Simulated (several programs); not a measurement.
Many methods on one cell: LaAs (honeycomb monolayer)

LaAs as a honeycomb monolayer, relaxed with r2SCAN in the unnamed code, was computed with several methods. The sheet's in-plane cell has a = 4.947 Å, b = 4.947 Å (γ = 120.0°), and its outermost atoms lie 0.00 Å apart along the normal. Around La lie 3 As at 2.86 Å; around As lie 3 La at 2.86 Å. The structure was generated, not taken from experiment, and needn't be the ground state; spin polarisation is off.

```
CELL_PARAMETERS angstrom
4.94710 0.00000 0.00000
-2.47355 4.28432 0.00000
0.00000 0.00000 24.60000
ATOMIC_POSITIONS crystal
La 0.33333 0.66667 0.33329
As 0.66667 0.33333 0.33338
```
The sheet repeats along a and b alone.

Gaps and times are for a single point on this cell. Times are rough, from shared hosts (Arm Neoverse V1), and each method has its own mesh and cell size. A dagger marks a closed or tiny gap in a crystal that DFT finds insulating: a failure of the method or a wrong SCF state. PM6 (MOPAC), PM7 (MOPAC), GFN1-xTB (tblite) treat a cluster of cells at its zone centre, which samples few k points: where these miss a band edge, the gap comes out too large for that reason alone. Gaps from k meshes are read at a limited set of points (mesh, symmetry points, PBE's band edges), so each method's own least gap may be somewhat smaller. xTB and the PM methods were fitted mostly to molecules, and can miss a solid's gap by electronvolts. Times of the plane-wave ladder aren't listed, since it ran on unlike processors and cards. d marks a direct gap, i an indirect one (no mark: not told apart), a dash a value that wasn't computed or didn't pass its checks.

| method | kind | gap (eV) | atoms computed | processor time |
| --- | --- | --- | --- | --- |
| GFN1-xTB (tblite) | tight binding | 0.00† | cluster | – |
| PM7 (MOPAC) | semi-empirical | 6.27 | cluster | – |
| PM6 (MOPAC) | semi-empirical | 3.99 | cluster | – |
| light PBE (260 eV and a coarse mesh) | light plane-wave | 1.23 i | 2 | 3.4 s |
| PBE | semilocal | 1.22 i | 2 | – |
| PBE+SOC | semilocal | 1.17 i | 2 | – |
| LDA | semilocal | 1.15 i | 2 | – |
| r2SCAN | semilocal | 1.62 i | 2 | – |
| HSE06 | hybrid | 1.96 i | 2 | – |
| PBE0 | hybrid | 2.66 i | 2 | – |
| HSE06+SOC | hybrid | 1.90 i | 2 | – |
| Hartree-Fock | exact exchange | 6.31 i | 2 | – |
| LC-ωPBE | hybrid | 6.47 i | 2 | – |

Against HSE06 (1.96 eV) and with closed or daggered gaps left aside, the nearest gap at the points sampled is that of HSE06+SOC (-0.06 eV) and the farthest that of LC-ωPBE (+4.51 eV). HSE06 is only a yardstick of convenience, and nearness to it can be luck.

Runs without a result: GFN2-xTB (tblite) (single point), GLLB-SC (GPAW) (single point), PBE/single zeta (GPAW) (single point).

Only the rows marked +SOC include spin-orbit coupling.
